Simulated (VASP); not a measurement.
## TiCo: Co into a neighbouring Co vacancy

Aim: the barrier for one hop in TiCo: Co into a neighbouring Co vacancy. The start is a computed cell from the Materials Project.

Program: VASP 6.6.1. Level of theory: PBE, spin-polarised from a ferromagnetic start; plane waves and PAW (Co, Ti). Results are calculated unless marked as measured.

## 1. The host crystal

It takes space group Pm-3m (No. 221, cubic). The conventional cell has a = 2.986 Å, b = 2.986 Å, c = 2.986 Å, α = 90.00°, β = 90.00°, γ = 90.00°. Nearest to Co lie 8 Ti at 2.59 Å. Ti has 8 Co at 2.59 Å nearest. Farther neighbours are not listed.

## 2. Relax the host

The later steps need the crystal at this functional's own lattice; a raised cutoff keeps the stress reliable while the cell changes.

File INCAR:

```
SYSTEM = TiCo
PREC = Accurate
ENCUT = 350
EDIFF = 1E-06
NELM = 120
ISMEAR = 1
SIGMA = 0.15
LREAL = .FALSE.
ALGO = Normal
GGA = PE
NBANDS = 15
ISPIN = 2
MAGMOM = 2 1
LASPH = .TRUE.
LMAXMIX = 4
LORBIT = 11
LWAVE = .FALSE.
LCHARG = .FALSE.
KPAR = 5
IBRION = 2
NSW = 40
ISIF = 3
EDIFFG = -0.02
POTIM = 0.4
```

File POSCAR:

```
TiCo
1.0
    2.9861109900      0.0000000000      0.0000000000
    0.0000000000      2.9861109900      0.0000000000
    0.0000000000      0.0000000000      2.9861109900
Co Ti
1 1
Direct
    0.5000000000      0.5000000000      0.5000000000
    0.0000000000      0.0000000000      0.0000000000
```

File KPOINTS:

```
Automatic mesh
0
Gamma
11 11 11
0 0 0
```

The projector-augmented-wave data sets are Co and Ti (PBE family, release 64).

Launch:

```sh
$ mpirun -np 5 vasp_std
```

Output:

```text
[banner, memory and clock lines left out]
running    5 mpi-ranks, on    1 nodes
 distrk:  each k-point on    1 cores,    5 groups
 distr:  one band on    1 cores,    1 groups

 POSCAR found type information on POSCAR CoTi
 POSCAR found :  2 types and       2 ions
|                                                                             |
|           W    W    AA    RRRRR   N    N  II  N    N   GGGG   !!!           |
|           W    W   A  A   R    R  NN   N  II  NN   N  G    G  !!!           |
|           W    W  A    A  R    R  N N  N  II  N N  N  G       !!!           |
|           W WW W  AAAAAA  RRRRR   N  N N  II  N  N N  G  GGG   !            |
|           WW  WW  A    A  R   R   N   NN  II  N   NN  G    G                |
|           W    W  A    A  R    R  N    N  II  N    N   GGGG   !!!           |
|                                                                             |
|     For optimal performance we recommend to set                             |
|       NCORE = 2 up to number-of-cores-per-socket                            |
|     NCORE specifies how many cores store one orbital (NPAR=cpu/NCORE).      |
|     This setting can greatly improve the performance of VASP for DFT.       |
|     The default, NCORE=1 might be grossly inefficient on modern             |
|     multi-core architectures or massively parallel machines. Do your        |
|     Unfortunately you need to use the default for GW and RPA                |
|     calculations (for HF NCORE is supported but not extensively tested      |
|     yet).                                                                   |
|                                                                             |

 LDA part: xc-table for (Slater+PW92), standard interpolation
 POSCAR, INCAR and KPOINTS ok, starting setup
 FFT: planning ... GRIDC
 FFT: planning ... GRID_SOFT
 FFT: planning ... GRID
 WAVECAR not read
 entering main loop
       N       E                     dE             d eps       ncg     rms          rms(c)
DAV:   1     0.322346475325E+02    0.32235E+02   -0.45141E+03  3624   0.711E+02
DAV:   2    -0.166011853272E+02   -0.48836E+02   -0.44014E+02  3388   0.144E+02
DAV:   3    -0.174520328352E+02   -0.85085E+00   -0.84335E+00  4123   0.245E+01
DAV:   4    -0.174623788526E+02   -0.10346E-01   -0.10345E-01  4680   0.230E+00
DAV:   5    -0.174624575843E+02   -0.78732E-04   -0.78731E-04  4245   0.160E-01    0.177E+01
DAV:   6    -0.168832711079E+02    0.57919E+00   -0.13001E+01  3983   0.489E+01    0.116E+01
DAV:   7    -0.172052950221E+02   -0.32202E+00   -0.23281E+01  4244   0.482E+01    0.158E+01
DAV:   8    -0.156050810630E+02    0.16002E+01   -0.76858E+00  4166   0.316E+01    0.303E+00
DAV:   9    -0.155521571213E+02    0.52924E-01   -0.20328E-01  4386   0.443E+00    0.897E-01
DAV:  10    -0.155494737151E+02    0.26834E-02   -0.87307E-03  4367   0.704E-01    0.595E-01
DAV:  11    -0.155528617733E+02   -0.33881E-02   -0.23274E-02  4657   0.112E+00    0.668E-01
DAV:  12    -0.155560401488E+02   -0.31784E-02   -0.45426E-03  4581   0.563E-01    0.714E-01
DAV:  13    -0.155440822048E+02    0.11958E-01   -0.50626E-02  4446   0.190E+00    0.564E-01
DAV:  14    -0.155372541641E+02    0.68280E-02   -0.29245E-01  4818   0.418E+00    0.115E+00
DAV:  15    -0.155388624150E+02   -0.16083E-02   -0.90429E-03  3842   0.842E-01    0.788E-01
DAV:  16    -0.155416304064E+02   -0.27680E-02   -0.41761E-03  4314   0.487E-01    0.912E-01
DAV:  17    -0.155346985723E+02    0.69318E-02   -0.10598E-01  4321   0.235E+00    0.345E-01
DAV:  18    -0.155348588679E+02   -0.16030E-03   -0.29683E-02  4317   0.143E+00    0.168E-01
DAV:  19    -0.155353107380E+02   -0.45187E-03   -0.50513E-04  4342   0.170E-01    0.214E-01
DAV:  20    -0.155349859686E+02    0.32477E-03   -0.67393E-04  4236   0.202E-01    0.129E-01
DAV:  21    -0.155348148784E+02    0.17109E-03   -0.11471E-03  4777   0.243E-01    0.298E-02
DAV:  22    -0.155348559665E+02   -0.41088E-04   -0.10359E-04  4387   0.861E-02    0.301E-02
DAV:  23    -0.155348486553E+02    0.73112E-05   -0.28135E-05  3246   0.414E-02    0.107E-02
DAV:  24    -0.155348494327E+02   -0.77738E-06   -0.14638E-06  1807   0.103E-02
   1 F= -.15534849E+02 E0= -.15534602E+02  d E =-.155348E+02  mag=    -0.0012
 curvature:   0.00 expect dE= 0.000E+00 dE for cont linesearch  0.000E+00
 trial: gam= 0.00000 g(F)=  0.000E+00 g(S)=  0.300E-01 ort = 0.000E+00 (trialstep = 0.100E+01)
 search vector abs. value=  0.300E-01
 bond charge predicted
       N       E                     dE             d eps       ncg     rms          rms(c)
DAV:   1    -0.161580835816E+02   -0.62323E+00   -0.49539E+00  3430   0.284E+01    0.995E+00
DAV:   2    -0.266176876697E+02   -0.10460E+02   -0.76306E+01  4186   0.116E+02    0.266E+01
DAV:   3    -0.159354854574E+02    0.10682E+02   -0.21021E+01  4116   0.588E+01    0.621E+00
DAV:   4    -0.156009200103E+02    0.33457E+00   -0.96114E-01  4682   0.840E+00    0.246E+00
DAV:   5    -0.155395032337E+02    0.61417E-01   -0.21800E-01  4134   0.404E+00    0.560E-01
DAV:   6    -0.155378627519E+02    0.16405E-02   -0.15386E-02  3696   0.138E+00    0.271E-01
DAV:   7    -0.155374123522E+02    0.45040E-03   -0.76590E-04  4000   0.341E-01    0.173E-01
DAV:   8    -0.155373734632E+02    0.38889E-04   -0.58339E-04  3801   0.241E-01    0.111E-01
DAV:   9    -0.155373927440E+02   -0.19281E-04   -0.24722E-05  4342   0.402E-02    0.124E-01
DAV:  10    -0.155373080084E+02    0.84736E-04   -0.20906E-04  4186   0.118E-01    0.940E-02
DAV:  11    -0.155372595678E+02    0.48441E-04   -0.13800E-04  4813   0.104E-01    0.361E-02
DAV:  12    -0.155372538071E+02    0.57608E-05   -0.25913E-05  3689   0.492E-02    0.119E-02
DAV:  13    -0.155372543609E+02   -0.55384E-06   -0.30025E-06  2165   0.125E-02
   2 F= -.15537254E+02 E0= -.15536964E+02  d E =-.240493E-02  mag=     0.0002
 trial-energy change:   -0.002405  1 .order   -0.004225   -0.030022    0.021572
 step:   0.5292(harm=  0.5819)  dis= 0.00000  next Energy=   -15.542523 (dE=-0.767E-02)
 bond charge predicted
       N       E                     dE             d eps       ncg     rms          rms(c)
DAV:   1    -0.156689851707E+02   -0.13173E+00   -0.10618E+00  3402   0.137E+01    0.409E+00
DAV:   2    -0.192294661993E+02   -0.35605E+01   -0.19928E+01  4286   0.436E+01    0.251E+01
DAV:   3    -0.155421769407E+02    0.36873E+01   -0.12796E+01  4216   0.418E+01    0.879E-01
DAV:   4    -0.155473699882E+02   -0.51930E-02   -0.72921E-02  3458   0.190E+00    0.702E-01
DAV:   5    -0.155429609921E+02    0.44090E-02   -0.83115E-03  4438   0.712E-01    0.210E-01
DAV:   6    -0.155427006022E+02    0.26039E-03   -0.22441E-03  5116   0.361E-01    0.781E-02
DAV:   7    -0.155426550285E+02    0.45574E-04   -0.15357E-04  4513   0.111E-01    0.118E-02
DAV:   8    -0.155426547245E+02    0.30398E-06   -0.71139E-06  3794   0.187E-02
   3 F= -.15542655E+02 E0= -.15542381E+02  d E =-.780529E-02  mag=     0.0017
 curvature:  -0.29 expect dE=-0.142E-04 dE for cont linesearch -0.142E-04
 trial: gam=-0.03896 g(F)=  0.498E-65 g(S)=  0.495E-04 ort = 0.122E-02 (trialstep = 0.906E+00)
 search vector abs. value=  0.817E-07
 reached required accuracy - stopping structural energy minimisation
```

The job ended after 13 s (5 MPI ranks of Intel Xeon 6975P-C (Granite Rapids), shared host; peak memory 0.66 GiB).

The logs omit lines about the potential files and the build; timing stands in the text.

OUTCAR, selected parts (step 2):

```text
ion  position               nearest neighbor table
   1  0.500  0.500  0.500-   2 2.59   2 2.59   2 2.59   2 2.59   2 2.59   2 2.59   2 2.59   2 2.59

  LATTYP: Found a simple cubic cell.
 ALAT       =     2.9861109900

 Subroutine GETGRP returns: Found 48 space group operations
 (whereof 48 operations were pure point group operations)

The static configuration has the point symmetry O_h .

 Found     56 irreducible k-points:

   k-points           NKPTS =     56   k-points in BZ     NKDIM =     56   number of bands    NBANDS=     15

   dimension x,y,z NGX =    18 NGY =   18 NGZ =   18
   dimension x,y,z NGXF=    36 NGYF=   36 NGZF=   36

   ENCUT  =  350.0 eV  25.72 Ry    5.07 a.u.   4.56  4.56  4.56*2*pi/ulx,y,z

   NELECT =      13.0000    total number of electrons

 k-points in reciprocal lattice and weights: Automatic mesh
   0.00000000  0.00000000  0.00000000       0.001
   0.09090909  0.00000000  0.00000000       0.005
   0.18181818  0.00000000  0.00000000       0.005
   0.27272727  0.00000000  0.00000000       0.005
   0.36363636  0.00000000  0.00000000       0.005
   0.45454545  0.00000000  0.00000000       0.005
   0.09090909  0.09090909  0.00000000       0.009
   0.18181818  0.09090909  0.00000000       0.018
   0.27272727  0.09090909  0.00000000       0.018
[...]
0.45454545  0.45454545  0.36363636       0.018
   0.45454545  0.45454545  0.45454545       0.006

 average (electrostatic) potential at core
       1 -81.8869       2 -23.3614

 E-fermi :   6.6736

 spin component 1
 k-point     1 :       0.0000    0.0000    0.0000
  band No.  band energies     occupation
    ...
      2       2.8499      1.00000
      3       2.8499      1.00000
      4       5.2095      1.00000
      5       5.2095      1.00000
      6       5.2095      1.00000
      7       7.4613     -0.00000
      8       7.4613     -0.00000
      9       9.4058     -0.00000
     10       9.4058     -0.00000
     11       9.4058     -0.00000
    ...

 k-point     2 :       0.0909    0.0000    0.0000
  band No.  band energies     occupation
    ...
      2       2.9256      1.00000
      3       2.9270      1.00000
      4       5.1986      1.00000
      5       5.1986      1.00000
      6       5.2406      1.00000
      7       7.3754     -0.00000
      8       7.4939     -0.00000
      9       9.1823     -0.00000
     10       9.1823     -0.00000
     11       9.3683     -0.00000
    ...

 k-point     3 :       0.1818    0.0000    0.0000
  band No.  band energies     occupation
    ...
      2       3.1253      1.00000
      3       3.1465      1.00000
      4       5.1735      1.00000
      5       5.1735      1.00000
      6       5.3271      1.00000
      7       7.1262     -0.00008
      8       7.5587     -0.00000
      9       8.6585     -0.00000
     10       8.6585     -0.00000
     11       9.2647     -0.00000
    ...

 k-point     4 :       0.2727    0.0000    0.0000
  band No.  band energies     occupation
    ...
      2       3.3449      1.00000
      3       3.4896      1.00000
      4       5.1498      1.00000
      5       5.1498      1.00000
      6       5.4479      1.00000
      7       6.7430      0.15119
      8       7.5373     -0.00000
      9       8.0764     -0.00000
     10       8.0764     -0.00000
     11       9.1214     -0.00000
    ...

 k-point     5 :       0.3636    0.0000    0.0000
  band No.  band energies     occupation
    ...
      3       3.9033      1.00000
      4       5.1405      1.00000
      5       5.1405      1.00000
      6       5.5679      1.00000
      7       6.2897      1.00089
      8       7.2644     -0.00000
      9       7.6015     -0.00000
     10       7.6015     -0.00000
     11       8.9807     -0.00000
     12      10.9583      0.00000
    ...

 k-point     6 :       0.4545    0.0000    0.0000
  band No.  band energies     occupation
    ...
      3       4.2531      1.00000
      4       5.1423      1.00000
      5       5.1423      1.00000
      6       5.6442      1.00000
      7       5.9152      1.00000
      8       6.8959     -0.02845
      9       7.3354     -0.00000
     10       7.3354     -0.00000
     11       8.8921     -0.00000
     12      10.6117      0.00000
    ...

  Total       -0.0292443     -0.0292443     -0.0292443     -0.0000000     -0.0000000      0.0000000
  in kB       -1.7990768     -1.7990768     -1.7990768     -0.0000000     -0.0000000      0.0000000
  external PRESSURE =      -1.7990768 kB  Pullay stress =       0.0000000 kB

  energy-cutoff  :      350.00
  volume of cell :       26.04
      direct lattice vectors                 reciprocal lattice vectors
     2.964152916  0.000000000 -0.000000000     0.337364511 -0.000000000  0.000000000
     0.000000000  2.964152916  0.000000000    -0.000000000  0.337364511 -0.000000000
    -0.000000000  0.000000000  2.964152916     0.000000000 -0.000000000  0.337364511

 POSITION                                       TOTAL-FORCE (eV/Angst)
 -----------------------------------------------------------------------------------
      1.48208      1.48208      1.48208        -0.000000      0.000000      0.000000
      0.00000      0.00000      0.00000         0.000000     -0.000000      0.000000
 -----------------------------------------------------------------------------------
    total drift:                                0.000000     -0.000000      0.000000

  FREE ENERGIE OF THE ION-ELECTRON SYSTEM (eV)
  ---------------------------------------------------
  free  energy   TOTEN  =       -15.5426547245 eV

  energy  without entropy=      -15.5418324452  energy(sigma->0) =      -15.54238063

 reached required accuracy - stopping structural energy minimisation

 total charge
# of ion       s       p       d       tot
------------------------------------------
    1        0.527   0.448   7.346   8.321
    2        0.568   0.774   2.447   3.789
--------------------------------------------------
tot          1.095   1.222   9.793  12.110

 magnetization (x)
# of ion       s       p       d       tot
------------------------------------------
    1        0.000  -0.000   0.002   0.002
    2       -0.000  -0.000   0.000   0.000
--------------------------------------------------
tot          0.000  -0.000   0.002   0.002

[... 6 further parts left out ...]
```

CONTCAR:

```
TiCo
   1.00000000000000
     2.9641529164621283    0.0000000000000000   -0.0000000000000000
     0.0000000000000000    2.9641529164621283    0.0000000000000000
    -0.0000000000000000    0.0000000000000000    2.9641529164621283
  Co              Ti
     1     1
Direct
     0.5000000000000000    0.5000000000000000    0.5000000000000000
     0.0000000000000000    0.0000000000000000    0.0000000000000000
```

The moments of the start collapse, so the state is non-magnetic; other starts or orders were not tried. The data set Ti keeps the semicore shell frozen, which is cheaper and a little less accurate. The run keeps the 48 symmetry operations of its start, so it cannot find a distortion of lower symmetry.

Step by step:

```csv
step,energy less that of the first step (eV),largest force (eV/Å),pressure (GPa),volume (Å³)
1,0.0000,0.0000,-4.33,26.63
2,-0.0024,0.0000,3.25,25.53
3,-0.0078,0.0000,-0.18,26.04
```

```csv
"conventional cell, symmetrised",before,after,change
a (Å),2.986,2.964,-0.7 %
b (Å),2.986,2.964,-0.7 %
c (Å),2.986,2.964,-0.7 %
volume (Å³/atom),13.31,13.02,-2.2 %
```

The relaxed structure:

```xyz
2
Lattice="2.9642 0.0000 0.0000 0.0000 2.9642 0.0000 0.0000 0.0000 2.9642" Properties=species:S:1:pos:R:3 pbc="T T T"
Co    1.4821    1.4821    1.4821
Ti    0.0000    0.0000    0.0000
```

Numbers from this step:

| Property | Result |
| --- | --- |
| electronic cycles | 45 |
| electrons | 13 |
| free energy (TOTEN) | -15.54 eV |
| energy at zero smearing | -15.54 eV |
| Fermi energy | 6.674 eV |
| moment of the cell, from the last line of the log | 0 μB |
| labelled metallic, from the levels on this mesh | yes |

Spin moment in the PAW sphere by atom:

```csv
atom,spin moment in the PAW sphere (μB)
Co1,0.0020
Ti2,0.0000
```

The run ended after 3 ionic steps, 0.008 eV below its first step, once forces and stress met EDIFFG = -0.02.

(Continued in part 2 of 4.)

[Lines on the potential files, build, host, timing and source positions are cut from VASP's logs without a mark.]

[Logs are printed without paths, hosts, clocks, repeated set-up lines and the standing remarks that a program may print on its own settings, such as how far it seeks lower states.]

[Hosts, paths, dates, database ids (printed as entryN), source tags and the programs' standing remarks are cut or masked in the printed files.]

[Runs that stopped without an error message from VASP are left out.]
